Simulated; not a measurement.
Two states of VF3

```
V F
1.0
     3.88932    0.00000    0.00000
     0.00000    3.88932    0.00000
     0.00000    0.00000    7.77865
V F
2 6
Direct
  0.00000 0.00000 0.00000
  0.00000 0.00000 0.50000
  0.50000 0.00000 0.00000
  0.50000 0.00000 0.50000
  0.00000 0.50000 0.00000
  0.00000 0.50000 0.50000
  0.00000 0.00000 0.25000
  0.00000 0.00000 0.75000
```

Method: PBEsol, with U_eff = 2.48 eV on V d (all-electron-ortho-atomic projectors); PAW, plane waves to 420 eV, 6×6×3 Γ-centred mesh, fermi-dirac occupations (width 0.1 eV), atoms fixed.

State A: V1 up, V2 up (collinear spin). State B: V1 up, V2 down (collinear spin).

Which state is lower, and how do they differ?

They are level within 1 meV an atom.

| state | free energy (meV/atom) | largest moment in a small sphere (μB) | net moment (μB/cell) | gap on mesh (eV) | pressure (GPa) | largest force (eV/Å) |
| --- | --- | --- | --- | --- | --- | --- |
| A | 0.0 | 1.53 | 4.00 | 0.75 | -1.6 | 0.03 |
| B | 0.7 | 1.52 | 0.00 | 0.82 | -1.5 | 0.02 |

Origin: a known structure type with other elements, at an estimated volume, so it need not be a known compound. Caveats: the state breaks the symmetry of the cell; an odd or shifted mesh can miss the band edges, so this level's true gap may be smaller.

Timing: of two timed runs behind this (inputs of 8 atoms), the shorter took 1.9 min of wall time and the longer 2 min, on one thread (processor not recorded). The program was a development build.
